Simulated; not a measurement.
**LaAs: a single-point run**

The task is a single-point run on LaAs. The structure is shown as the input types it.

Method: density functional or hybrid calculation with the settings of its input, plane waves (as first typed).

4 further runs of the same task are left out: 1 for a known fault of the program, 3 that didn't finish.

### 1 The system as given

The structure is cubic, space group Fm-3m (No. 225). The conventional cell has a = 6.204 Å, b = 6.204 Å, c = 6.204 Å, α = 90.00°, β = 90.00°, γ = 90.00°. Around La (site symmetry m-3m) lie 6 As at 3.10 Å. As (site symmetry m-3m) has 6 La at 3.10 Å as nearest neighbours.

Structure file:

```
CELL_PARAMETERS angstrom
0.00000 3.10203 3.10203
3.10203 0.00000 3.10203
3.10203 3.10203 0.00000
ATOMIC_POSITIONS crystal
La 0.00000 0.00000 0.00000
As 0.50000 0.50000 0.50000
```

### 2 The calculation

Contents of input.yaml:

```yaml
crystal:
  lattice:
    - [0.0, 3.1020290133, 3.1020290133]
    - [3.1020290133, 0.0, 3.1020290133]
    - [3.1020290133, 3.1020290133, 0.0]
  atoms:
    - { symbol: La, position: [0.0, 0.0, 0.0] }
    - { symbol: As, position: [0.5, 0.5, 0.5] }
kpoints:
  mp_grid: { grid: [6, 6, 6] }
hamiltonian:
  xc: pbesol
scf:
  occupations: { method: fermi_dirac, width: 0.02 }
  n_extra_bands: 4
  max_iter: 77
output:
  forces: true
  stress: true
  eigenvalues: true
basis:
  ecutwfc: 120
```

Run with:

```bash
$ dft run input.yaml --threads 4 --pin off --max-ram 3686MiB --backend cpu --events-out ev --progress --plain --runs-dir out
```

What happens when this is run?

The run converged and reported no error, with warnings (cutoff below recommended). Its log warns: «basis.ecutwfc = 120 eV is below the records' recommended 420 eV ...»

The suspect setting: basis.ecutwfc is 120. With so few plane waves the basis is incomplete by a wide margin. The potentials' recommended cutoff is 420 eV.

Run again and compare: delete basis.ecutwfc (the default then holds).

Cost: of two timed runs behind this (inputs of 2 atoms), the shorter took 0.7 s of wall time and the longer 0.94 s, on 4 threads (processor not recorded). Of these: PBEsol single point, 0.94 s. The program was a development build.
